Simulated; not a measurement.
**La started on a Hf site next to an O vacancy in monoclinic HfO2, 95 atoms, charge +1**

Theory: DFT, PBEsol, PAW, plane waves.

Command:

```sh
dft run in.yaml --threads 8 --pin off --max-ram 118750MiB --runs-dir r --events-out ev --progress --plain --backend cuda --devices 0, --max-vram 170GiB
```

The input less its lattice and atoms:

```yaml
crystal:
  symmetry: { detect: false }
kpoints:
  mp_grid: { grid: [1, 1, 1], shift: [0.25, 0.25, 0.25] }
hamiltonian:
  xc: pbesol
total_charge: 1
scf:
  occupations: { method: fermi_dirac, width: 0.01 }
relax:
  f_tol: 0.03
  max_steps: 80
  escape_saddle: false
  adjacent_minimum: "off"
output:
  forces: true
  eigenvalues: true
  populations: true
  charged_corrections: { epsilon: 18 }
```

Start:

```xyz
95
Lattice="10.1920 0.0000 -0.0281 0.0000 10.3531 0.0000 -1.7307 0.0000 10.3983" Properties=species:S:1:pos:R:3 pbc="T T T"
Hf    1.2403    0.2005    1.0859
Hf    0.3731    0.2026    6.2900
Hf    1.2387    5.3934    1.0215
Hf    0.3719    5.3932    6.3056
Hf    6.3192    0.2430    1.0647
Hf    5.4700    0.2112    6.2762
Hf    6.3389    5.4215    1.0832
Hf    3.4350    2.8175    1.4917
Hf    2.5744    2.7689    6.7261
Hf    3.4433    7.9636    1.4899
Hf    2.5986    7.9659    6.7335
Hf    8.5478    2.8209    1.4590
Hf    7.6661    2.8208    6.6922
Hf    8.5136    7.9894    1.5007
Hf    7.6553    8.0123    6.6893
Hf    2.9850    4.9345    4.1270
Hf    2.1241    4.9465    9.3310
Hf    2.9868   10.1256    4.1024
Hf    2.1177   10.1330    9.3204
Hf    8.1044    4.9613    4.0993
Hf    7.2333    4.9751    9.2463
Hf    8.0871   10.1215    4.1125
Hf    7.2216   10.1624    9.2831
Hf    0.7976    2.3602    3.6589
Hf   -0.0504    2.3705    8.8744
Hf    0.8173    7.5392    3.6866
Hf   -0.0757    7.5381    8.8511
Hf    5.8793    2.3435    3.6998
Hf    5.0453    2.3896    8.8717
Hf    5.8619    7.5376    3.6452
Hf    5.0530    7.5454    8.8621
La    5.4319    5.3799    6.2501
O     0.1035    1.7202    1.7415
O    -0.8189    1.7503    6.9953
O     0.0712    6.9278    1.7811
O    -0.7670    6.9293    6.9916
O     5.1892    1.7102    1.7457
O     4.3179    1.7481    6.9749
O     5.1691    6.9076    1.7312
O     4.5843    4.3424    0.8384
O     3.7523    4.3431    6.0330
O     4.6280    9.5137    0.8399
O     3.7066    9.5099    6.0132
O     9.6667    4.3001    0.7827
O     8.8103    4.3575    5.9771
O     9.7173    9.4907    0.8164
O     8.8043    9.5106    6.0079
O     4.1268    3.4371    3.4625
O     3.2828    3.4482    8.6154
O     4.1517    8.6243    3.4078
O     3.2750    8.6430    8.5914
O     9.2630    3.4463    3.3763
O     8.3583    3.4536    8.6251
O     9.2554    8.5979    3.4155
O     8.3688    8.6231    8.5557
O    -0.3613    0.8240    4.3721
O    -1.2276    0.8554    9.5937
O    -0.3353    5.9976    4.3631
O    -1.2354    6.0202    9.5557
O     4.7301    0.8301    4.3241
O     3.8582    0.8449    9.5204
O     4.7496    6.0170    4.3457
O     3.8488    5.9989    9.5531
O     1.8534    3.9002    2.5135
O     1.0490    3.9418    7.7124
O     1.8713    9.0877    2.4462
O     0.9549    9.1024    7.6543
O     6.9772    3.9313    2.5043
O     6.0770    3.9618    7.6879
O     6.9880    9.0777    2.4421
O     6.1236    9.0936    7.6887
O     2.8100    1.3451    0.1097
O     1.9248    1.3178    5.3219
O     2.7822    6.5028    0.0587
O     1.9654    6.4925    5.3197
O     7.8789    1.3181    0.0947
O     7.0239    1.3456    5.2995
O     7.8969    6.5015    0.0930
O     7.0364    6.5073    5.2815
O     2.3500    1.2145    2.7084
O     1.5131    1.2577    7.8925
O     2.3610    6.4055    2.6927
O     1.4954    6.4522    7.9290
O     7.5030    1.2532    2.6710
O     6.5995    1.2532    7.8634
O     7.4577    6.4270    2.6994
O     6.5818    6.4129    7.8797
O     1.4595    3.8649    5.1042
O     0.5911    3.8308   10.2855
O     1.3996    9.0431    5.0901
O     0.5658    9.0192   10.3095
O     6.5437    3.8047    5.0753
O     5.6679    3.8590   10.2718
O     6.5443    9.0210    5.0808
O     5.6861    9.0094   10.3008
```

Steps:

```json
{"step": "start", "energy less the first (eV)": "0.000", "largest force component (eV/Å)": "5.163"}
{"step": "1", "energy less the first (eV)": "-4.095", "largest force component (eV/Å)": "1.000"}
{"step": "2", "energy less the first (eV)": "-4.680", "largest force component (eV/Å)": "0.488"}
{"step": "3", "energy less the first (eV)": "-4.732", "largest force component (eV/Å)": "0.195"}
{"step": "4", "energy less the first (eV)": "-4.742", "largest force component (eV/Å)": "0.080"}
{"step": "5", "energy less the first (eV)": "-4.742", "largest force component (eV/Å)": "0.044"}
{"step": "6", "energy less the first (eV)": "-4.742", "largest force component (eV/Å)": "0.009"}
```

End:

```
Hf La O
1.0
    10.19203    0.00000   -0.02812
     0.00000   10.35305    0.00000
    -1.73065    0.00000   10.39827
Hf La O
31 1 63
Cartesian
  1.2584 0.2233 1.0806
  0.3254 0.2637 6.2583
  1.2483 5.3927 1.0707
  0.3685 5.3651 6.2690
  6.3293 0.2356 1.0881
  5.4539 0.1966 6.2750
  6.3507 5.3770 1.0730
  3.4434 2.8197 1.5071
  2.5249 2.7659 6.7076
  3.4454 7.9766 1.4871
  2.3465 8.0730 6.6637
  8.5268 2.8084 1.5121
  7.6960 2.7811 6.7179
  8.5545 7.9951 1.5471
  7.6706 7.9857 6.6900
  2.9338 4.9593 4.0695
  2.1746 4.9561 9.2842
  3.0071 10.1185 4.0830
  2.1688 10.1073 9.2955
  8.1061 4.9625 4.0981
  7.2454 4.9288 9.3325
  8.0637 10.1335 4.1115
  7.2808 10.1501 9.3109
  0.7844 2.3552 3.6618
  -0.0247 2.3760 8.9046
  0.7885 7.5422 3.6582
  -0.0834 7.5204 8.8895
  5.8929 2.3523 3.6796
  5.0461 2.3440 8.8808
  5.9011 7.5447 3.6429
  5.1213 7.6451 9.0470
  5.3989 5.3228 6.3237
  0.0715 1.7386 1.7554
  -0.7658 1.7755 6.9842
  0.0687 6.9155 1.7758
  -0.7797 6.9292 6.9730
  5.1551 1.7372 1.7648
  4.3034 1.7525 6.9404
  5.1898 6.9289 1.6961
  4.6142 4.3463 0.7896
  3.4180 4.4191 6.0272
  4.6491 9.4564 0.7415
  3.7664 9.3346 5.9609
  9.6975 4.3344 0.8105
  8.8024 4.3695 6.0394
  9.7243 9.5095 0.8160
  8.8071 9.5256 6.0177
  4.1734 3.4673 3.4328
  3.3168 3.4028 8.6112
  4.2030 8.6762 3.3257
  3.3469 8.5150 8.4610
  9.2511 3.4249 3.3907
  8.4682 3.4456 8.6317
  9.2566 8.6075 3.4301
  8.4040 8.6152 8.6075
  -0.3995 0.8587 4.3782
  -1.1967 0.8401 9.5712
  -0.3346 5.9958 4.3584
  -1.2365 6.0243 9.5807
  4.7051 0.8508 4.3881
  3.8982 0.7825 9.5372
  4.5943 6.1512 4.2985
  3.9469 6.0026 9.4068
  1.8617 3.9164 2.4738
  1.0079 3.9216 7.7072
  1.8688 9.0964 2.4853
  0.9584 9.1238 7.6782
  6.9458 3.9306 2.4859
  6.2068 3.7936 7.8140
  6.9636 9.1177 2.4946
  6.0508 9.0650 7.7045
  2.8523 1.3178 0.0910
  1.9313 1.3168 5.2852
  2.8165 6.4964 0.0680
  1.9272 6.5685 5.2825
  7.8974 1.3286 0.0994
  7.0163 1.2952 5.3098
  7.9075 6.5236 0.1501
  7.1082 6.5831 5.2190
  2.3818 1.2518 2.6858
  1.5120 1.2269 7.8969
  2.3522 6.4342 2.6612
  1.5345 6.4443 7.8642
  7.4549 1.2609 2.7004
  6.6100 1.2000 7.8850
  7.4594 6.4204 2.6806
  6.5392 6.5458 7.9975
  1.3101 3.8174 5.0496
  0.5952 3.8375 10.3001
  1.3764 9.0608 5.0771
  0.5938 9.0054 10.2736
  6.6088 3.7551 5.0636
  5.6607 3.8316 10.3100
  6.4988 9.0227 5.0937
  5.7074 9.0457 10.3502
```

The calculation finished and met its thresholds.

Time: 7.9 s of wall time on one NVIDIA GB200 with 8 processor threads, on a host shared with other runs; peak host memory 2.1 GiB.

How much energy did the relaxation gain, and which atom moved most?

4.74 eV in 6 steps, from a start with small random displacements; atom 41 (O) moved 0.34 Å, the median atom 0.05 Å (drift of the whole cell removed).

The one k point has no symmetry partners, which can distort the end along one axis.
